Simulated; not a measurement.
# CaSnO3: the cell at several levels of theory

One table from this session's results is given with a row withheld; the runs are named, their logs left out.

The runs shown are made with an electronic-structure code. PAW datasets, plane waves, zero pressure. All values are calculated for a non-magnetic cell, which may be hypothetical.

## The cell

This is the cell as the run starts from it, not yet at rest; its lengths are not the crystal's.

It is cubic, Pm-3m (No. 221); conventional cell a = 3.979 Å, 12.60 Å³ an atom. Ca has 12 O at 2.81 Å; Sn has 6 O at 1.99 Å; O has 2 Sn at 1.99 Å and 4 Ca at 2.81 Å.

The structure in full:

```
CELL_PARAMETERS angstrom
3.97889 0.00000 0.00000
0.00000 3.97889 0.00000
0.00000 0.00000 3.97889
ATOMIC_POSITIONS crystal
Ca 0.00000 0.00000 0.00000
Sn 0.50000 0.50000 0.50000
O 0.50000 0.50000 0.00000
O 0.50000 0.00000 0.50000
O 0.00000 0.50000 0.50000
```

Set-up of the first run:

Contents of input.yaml:

```yaml
crystal:
  lattice:
    - [3.97889344, 0.0, 0.0]
    - [0.0, 3.97889344, 0.0]
    - [0.0, 0.0, 3.97889344]
  atoms:
    - { symbol: Ca, position: [0.0, 0.0, 0.0] }
    - { symbol: Sn, position: [0.5, 0.5, 0.5] }
    - { symbol: O, position: [0.5, 0.5, 0.0] }
    - { symbol: O, position: [0.5, 0.0, 0.5] }
    - { symbol: O, position: [0.0, 0.5, 0.5] }
kpoints:
  mp_grid: { grid: [6, 6, 6] }
hamiltonian:
  xc: pbe
scf:
  occupations: { method: fermi_dirac, width: 0.02 }
relax:
  f_tol: 0.005
  cell: {}
```

The run is started by

```sh
$ dft run input.yaml --threads 2 --pin off --max-ram 20275MiB --backend cpu --events-out ev --progress --plain --runs-dir out
```

Steps of the session up to this table: Relaxation with PBE; Relaxing with r2SCAN; PBEsol: cell and atoms; LDA: cell and atoms.

One table of the session follows, with a row left open; its other results are not shown here.

```
 level  a (Å)  volume (Å³/atom)
   PBE      ?                 ?
r2SCAN  4.017            12.961
PBEsol  4.019            12.986
   LDA  3.980            12.607
```

Estimate the missing values for PBE.

**Answer.** a (Å): 4.062; volume (Å³/atom): 13.405. In the column «a (Å)» it is the highest.

From the start to the first minimum the volume moved by +6.4 %. The volume runs from LDA (least) to PBE (most), a spread of 6.3 %, or 2.1 % in length if all axes shared it alike.

Wall-clock times with 5 atoms in the input: PBEsol relaxation, 4 s; PBE relaxation, 4.2 s; LDA relaxation, 5.5 s; r2SCAN relaxation, 6 s. They ran on 2 threads of AMD EPYC 7R13 (Zen 3). Each time covers all that its run computed. The hosts were shared with other jobs. The program was a development build.
